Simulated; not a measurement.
# P: start and end of a relaxation

A trial structure of P was built thus: 4-connected net of one element (Im-3m, No. 229). The dimensions are guesses.

POSCAR.start

```
P
1.0
    -2.14000    2.14000    2.14000
     2.14000   -2.14000    2.14000
     2.14000    2.14000   -2.14000
P
3
Direct
  0.50000 0.00000 0.50000
  0.50000 0.50000 0.00000
  0.00000 0.50000 0.50000
```

These are results of DFT PBE, scalar-relativistic, plane waves, PAW, not measurements. Cutoff 420 eV, Gaussian smearing, Γ-centred meshes. Cell and atoms relax first on a coarse mesh and then on a finer one. In between, the cell is made exact in the group found at 0.06 Å. In metals the finer mesh still leaves noise of several meV/atom or more. The steps can't lower the symmetry of their start. No spin polarisation.

POSCAR.end

```
P
1.0
    -2.33638    2.33638    2.33638
     2.33638   -2.33638    2.33638
     2.33638    2.33638   -2.33638
P
3
Direct
  0.50000 0.00000 0.50000
  0.50000 0.50000 0.00000
  0.00000 0.50000 0.50000
```

The symmetry stays Im-3m (No. 229). The volume per atom grows by 30.1 %, from 13.1 to 17.0 Å³. The shortest distance goes from 2.14 Å (P–P) to 2.34 Å (P–P). The energy falls by about 0.38 eV/atom (the start's value is from the coarse mesh).

For P, the volume per atom is 17.00 Å³. The density is 3.02 g/cm³ and the energy over the standard state is +0.67 eV/atom. The gap on the 14×14×14 mesh of the 3-atom cell is 0 eV (a metal).

Energies count from the standard state of P at the same level. The references include black phosphorus. It lies above the standard state, so it could only be metastable.

The last run used Gaussian smearing of 0.10 eV. The reference form of P is held partly by dispersion forces, which this level lacks. Symmetry constrained the relaxation, so the result can be a saddle point. In all, the 3 runs took 27 s on 1 thread of Intel(R) Xeon(R) Platinum 8259CL CPU @ 2.50GHz (Skylake/Cascade Lake), on a shared host. Another cell of P relaxed alike, in R-3m, lies 0.63 eV/atom lower, so this cell isn't the stable form at this level.
